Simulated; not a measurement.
# A free layer of SiO2

An exercise on one series of results from a longer session: the logs are not shown, and one member is left open.

Method: DFT PBE+D3(BJ), scalar-relativistic, plane waves, PAW.

2 further runs of the same task are left out: 2 set aside as unsound or not needed.

## The structure to begin with

The structure is trigonal, space group P-3m1 (No. 164). Conventional cell: a = 2.689 Å, b = 2.689 Å, c = 32.000 Å, α = 90.00°, β = 90.00°, γ = 120.00°. Si (site symmetry -3m) is surrounded by 6 O at 1.80 Å. O (site symmetry 3m) has 3 Si at 1.80 Å as nearest neighbours.

Structure file:

```
Si O
1.0
     2.68853    0.00000    0.00000
    -1.34426    2.32833    0.00000
     0.00000    0.00000   32.00000
Si O
1 2
Direct
  0.00000 0.00000 0.50000
  0.33333 0.66667 0.52868
  0.66667 0.33333 0.47132
```

This is the layer as relaxed in an earlier run (-1773.5351 eV a cell), gap on the mesh 6.75 eV, ionisation potential 9.03 eV, electron affinity 2.28 eV.

The first run:

The sheet is isolated along c: the input cuts the Coulomb interaction between periodic copies.

input.yaml reads:

```yaml
crystal:
  lattice:
    - [2.6885251473, 0.0, 0.0]
    - [-1.3442625737, 2.3283310763, 0.0]
    - [0.0, 0.0, 32.0]
  atoms:
    - { symbol: Si, position: [0.0, 0.0, 0.5] }
    - { symbol: O, position: [0.3333333333, 0.6666666667, 0.5286754695] }
    - { symbol: O, position: [0.6666666667, 0.3333333333, 0.4713245305] }
  periodic: [true, true, false]
basis:
  ecutwfc: 420
kpoints:
  mp_grid: { grid: [9, 9, 1] }
  band_path:
    path:
      - [0, 0, 0]
      - [0.5, 0, 0]
      - [0.333333333333, 0.333333333333, 0]
      - [0, 0, 0]
    npoints: 16
hamiltonian:
  xc: pbe
  dispersion: d3bj
scf:
  occupations: { method: gaussian, width: 0.02 }
output:
  forces: true
  stress: true
  eigenvalues: true
  populations: true
  dos: { projected: true, de: 0.02, nscf_kmesh: { grid: [18, 18, 1] } }
  bader: true
```

Steps of the session up to this table: Electronic structure of the layer; +2 % Biaxial strain; -2 % Biaxial strain; +4 % Biaxial strain; Biaxial strain: -4 %; Biaxial strain: +7 %.

One table of the session follows, with a row left open; its other results are not shown here.

It belongs to the step «The sheet under biaxial strain». 

| strain (%) | energy (meV/cell) | thickness (Å) |
| --- | --- | --- |
| -4 | 191.0 | 1.893 |
| -2 | 45.5 | 1.864 |
| 0 | 0.0 | 1.835 |
| +2 | 41.3 | 1.806 |
| +4 | ? | ? |
| +7 | 452.4 | 1.732 |

**Question.** Estimate the row for strain (%) = +4.

Worked estimate for «energy (meV/cell)». A straight line through the neighbours (2, 41.3) and (7, 452.4) gives 41.3 + (452.4 − 41.3) × (4 − 2) / (7 − 2) = 205.7; a parabola fitted to 3 rows on both sides gives 153.0.

The run gave: energy (meV/cell): 158.2; thickness (Å): 1.777. In «energy (meV/cell)» the line misses by +47.5 and the parabola by -5.2.

Limits of these values: Warnings in the runs' records: stress scf threshold loose.

Timing: 8 of the runs behind this (inputs of 3 atoms) took 11 to 31 s of wall time each (median 12 s), on one thread of AMD EPYC 7R43 (Zen 3), where recorded. Among them: PBE+D3(BJ) relaxation (5 runs), 11 to 13 s each; PBE+D3(BJ) cell relaxation, 19 s; PBE+D3(BJ) single point, 31 s. This isn't a like-for-like benchmark. Some hosts were shared, and the program was a development build.
